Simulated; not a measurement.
BaO built on the rocksalt prototype: a single-point calculation in a plane-wave code (PBE). The cell was relaxed with r2SCAN and then strained (epitaxial -4.0 % in the xy plane, free normal strain +3.25 %), with the atoms relaxed again with r2SCAN; k points keep the names of the unstrained zone.

Input file:
```yaml
crystal:
  lattice:
    - [0.0, 2.6610649763, 2.8620924234]
    - [2.6610649763, 0.0, 2.8620924234]
    - [2.6610649763, 2.6610649763, 0.0]
  atoms:
    - { symbol: Ba, position: [0.0, 0.0, 0.0] }
    - { symbol: O, position: [0.5, 0.5, 0.5] }
kpoints:
  mp_grid: { grid: [8, 8, 8] }
  band_path:
    path:
      - [0.0, 0.0, 0.0]
      - [0.5, 0.0, 0.5]
      - [0.625, 0.25, 0.625]
      - [0.375, 0.375, 0.75]
      - [0.5, 0.5, 0.5]
      - [0.5, 0.25, 0.75]
    npoints: 1
hamiltonian:
  xc: pbe
scf:
  occupations: { method: fermi_dirac, width: 0.02 }
  n_extra_bands: 4
output:
  forces: true
  stress: true
  eigenvalues: true
```

What the program printed (shortened):
```
scf.n_extra_bands = 4 over 8 filled bands (N_el = 16.0): the run solves 12 bands
Functional definition: PBE
Crystal: 2 atoms, lattice volume = 40.534 Å³
Basis set: ecut = 420 eV, 781 PW (Γ)
Symmetry: 16 space group operations
Space group: I4/mmm (ITA 139)
k-points: 59 of 512
preconditioner: auto → none  [insulator: Δε(μ)=1.641 eV  σ=0.020 eV  ℏωp=21.8 eV]
SCF 1 converged in 7 iterations: F = -6519.459097 eV  dr2 = 7.15e-9
NSCF: frozen V_eff on 6 k-points
Free energy (F): -6519.459097 eV
Fermi energy:    10.256069 eV
--- Stress (GPa, compression-positive) ---
        8.509652       0.000000       0.000000
        0.000000       8.509652       0.000000
        0.000000       0.000000       1.382642
  P = ⅓ Tr σ = 6.1340 GPa (61.340 kbar)
--- Band table (eV; the first three rows and the last of 59) ---
  k-point 0: bands = […, -1.0057, -0.9775, -0.9775, 8.4485, 8.7810, 8.7810, 12.8751, 13.6198, 14.1887, 14.1887]
  k-point 1: bands = […, -1.0652, -0.9844, -0.9791, 8.2378, 8.4977, 8.5617, 13.4729, 13.7170, 14.1771, 14.4424]
  k-point 2: bands = […, -1.2047, -0.9980, -0.9821, 7.7302, 8.0195, 8.0899, 13.6245, 14.8846, 15.0578, 15.1495]
  k-point 58: bands = […, -2.6861, -1.5206, -1.5206, 8.9672, 9.0157, 9.0157, 11.2859, 15.4920, 18.0032, 18.5269]
```

The rows of the band table are 0: (0, 0, 0) = Γ, 1: (0, 0, 1/8), 2: (0, 0, 1/4), 58: (-1/2, -1/2, 0) = X.

bands.tsv, columns around the gap (it counts bands from 0):
```tsv
# k_distance	band_3	band_4	band_5	band_6	band_7	band_8	band_9	band_10	band_11
# fermi_ev = 10.256069
# [0, 0, 0] at k_distance = 0.000000
# [0.5, 0, 0.5] at k_distance = 1.180577
# [0.625, 0.25, 0.625] at k_distance = 1.583582
# [0.375, 0.375, 0.75] at k_distance = 2.298323
# [0.5, 0.5, 0.5] at k_distance = 2.987839
# [0.5, 0.25, 0.75] at k_distance = 3.793849
# levels_relative_to = fermi_ev
0.000	-11.234	-11.234	-1.808	-1.475	-1.475	2.619	3.364	3.933	3.933
1.181	-12.107	-11.862	-1.575	-1.066	-0.831	0.829	5.180	7.401	8.199
1.584	-11.840	-11.781	-2.148	-1.820	-0.991	2.246	5.324	6.240	7.252
2.298	-11.603	-11.581	-2.095	-1.937	-1.499	2.556	5.602	6.217	7.510
2.988	-11.271	-11.240	-3.178	-2.738	-2.721	3.986	6.291	6.463	6.473
3.794	-12.405	-11.181	-2.600	-1.590	-1.143	3.642	3.787	5.948	8.376
```
In order the rows are Γ, X, U, K, L, W.

PBE gives a direct gap of 1.66 eV at X. Edges are sought over the mesh and the listed points. With the atoms held, the mean pressure is +6.13 GPa (compression positive).

The values are computed, spin-unpolarised, and not measurements.

The runs are scalar-relativistic, without spin-orbit coupling.

The PBE single point behind this (2 atoms in its input) took 5.3 s of wall time on 2 threads (processor not recorded). The program was a development build.
